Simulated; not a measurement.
A generator proposed this cell of AlIn2Sb3.

```xyz
6
Lattice="4.1978 0.0000 0.0000 -2.0989 3.6354 0.0000 0.0000 0.0000 10.2826" Properties=species:S:1:pos:R:3 pbc="T T T"
Al    0.0000    2.4236    6.8550
In    0.0000    0.0000    0.0000
In    2.0989    1.2118    3.4275
Sb    0.0000    0.0000    7.7119
Sb    0.0000    2.4236    4.2844
Sb    2.0989    1.2118    0.8569
```

Computed with an electronic-structure code, DFT PBE, scalar-relativistic, plane waves, PAW. Settings: cutoff 420 eV, Γ-centred mesh 6×6×2 on the computed 6-atom cell, Gaussian smearing of 0.10 eV; no spin polarisation.

Formation energies are uncorrected and refer to the elements' standard structures at the same level.

**Question.** What does a single point on this coarse mesh give?

**Answer.** The pressure is 21.4 GPa (the mean over three directions, positive in compression), the largest force is 1.61 eV/Å, and the energy is +0.32 eV/atom against the elements. The shortest distance is 2.57 Å.

**Question.** Is it a good guess?

**Answer.** A rough one: relaxing gains about 0.45 eV/atom (the start's value is from the coarse mesh, so the gain is rough) in 10 ionic steps and ends at −0.13 eV/atom on the finer mesh. The symmetry stays P3m1 (No. 156). The volume per atom grows by 31.1 %, from 26.2 to 34.3 Å³. The shortest distance goes from 2.57 Å (Al–Sb and In–Sb) to 2.69 Å (Al–Sb). Conventional cell: a = 4.592 Å, c = 11.265 Å. Around Al lie 4 Sb at 2.69–2.77 Å; In on its first site has 4 Sb at 2.84–2.88 Å; around Sb on its first site lie 3 Al at 2.77 Å and 1 In at 2.88 Å; 3 more sites not described.

The last run used a 12×12×4 mesh (in the run's order of axes) for its 6-atom cell and Gaussian smearing of 0.10 eV. Spin–orbit coupling, which can matter for Sb, is left out. The relaxation can't lower the symmetry of the start, and the grade says only how near the guess is to its own end. Symmetry constrained the relaxation, so the result can be a saddle point.

Wall time of the runs with 6 atoms in the input, where recorded: PBE single point, 9.8 s; PBE cell relaxation (2 runs), 74 s to 4.3 min each. They ran on one thread of Intel Xeon Platinum 8259CL (Skylake/Cascade Lake). Launch command: `dft run input.yaml --threads 1 --pin off --max-ram 2560MiB --backend cpu --events-out ev --progress --plain --runs-dir out`. This isn't a like-for-like benchmark. The hosts were shared, and the program was a development build.
